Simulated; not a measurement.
PbSe (PbO-type structure)

The computed numbers are results of PBE, scalar-relativistic (no spin polarisation) in a plane-wave PAW code at 420 eV, Γ-centred 6×6×8 mesh, 0.05 eV Gaussian smearing. The datasets are the program's generated set soft_2.

```cif
data_structure
_symmetry_space_group_name_H-M 'P 1'
_symmetry_Int_Tables_number 1
_cell_length_a 5.3495
_cell_length_b 5.3495
_cell_length_c 4.2213
_cell_angle_alpha 90.000
_cell_angle_beta 90.000
_cell_angle_gamma 90.000
_cell_volume 120.80
loop_
_atom_site_label
_atom_site_type_symbol
_atom_site_fract_x
_atom_site_fract_y
_atom_site_fract_z
_atom_site_occupancy
Pb1 Pb 0.50000 0.00000 0.31825 1
Pb2 Pb 0.00000 0.50000 0.68175 1
Se1 Se 0.00000 0.00000 0.00000 1
Se2 Se 0.50000 0.50000 0.00000 1
```

This is a trial structure; measured cells of the compound in the Crystallography Open Database are in space group Fm-3m (rock salt).

The geometry was relaxed with PBE and stays fixed; the gap of the first row includes a band path, the others are on their meshes. A negative pressure means that the level wants a smaller cell.

```json
{"level": "PBE", "k-mesh": "6×6×8", "gap (eV)": "0.43", "P (GPa)": "0.0", "rough cost (core-min)": "–"}
{"level": "PBEsol", "k-mesh": "6×6×8", "gap (eV)": "0.36", "P (GPa)": "-2.6", "rough cost (core-min)": "0.25"}
{"level": "LDA", "k-mesh": "6×6×8", "gap (eV)": "0.32", "P (GPa)": "-4.0", "rough cost (core-min)": "0.26"}
{"level": "PBE with spin–orbit coupling", "k-mesh": "6×6×8", "gap (eV)": "0.20", "P (GPa)": "-0.1", "rough cost (core-min)": "2.2"}
{"level": "r²SCAN", "k-mesh": "6×6×8, 500 eV", "gap (eV)": "0.71", "P (GPa)": "-1.1", "rough cost (core-min)": "0.6"}
```

**Question.** And under HSE06 (4×4×4): gap, pressure?

**Answer.** Gap 1.32 eV, pressure -1.2 GPa; cost of the order of 2.1 core-minutes.

**Reading the ladder.**

The pressures rise from LDA over PBEsol to PBE. The gradient terms favour an uneven density and so weaken the binding; PBEsol's are smaller than PBE's, and LDA has none.

Spin–orbit coupling narrows the gap on the mesh by 0.23 eV: it mixes and splits the levels near the band edges, and the outer parts move into the gap.

HSE06 widens the gap from 0.43 to 1.32 eV (meshes differ): its quarter of short-range exact exchange removes part of the self-interaction that holds occupied states too high in PBE.

The hybrid's mesh is coarser. The hybrid's pressure is less tightly converged. Pressures are a third of the stress tensor's trace; costs are rough, on shared cores (Arm Neoverse V2).
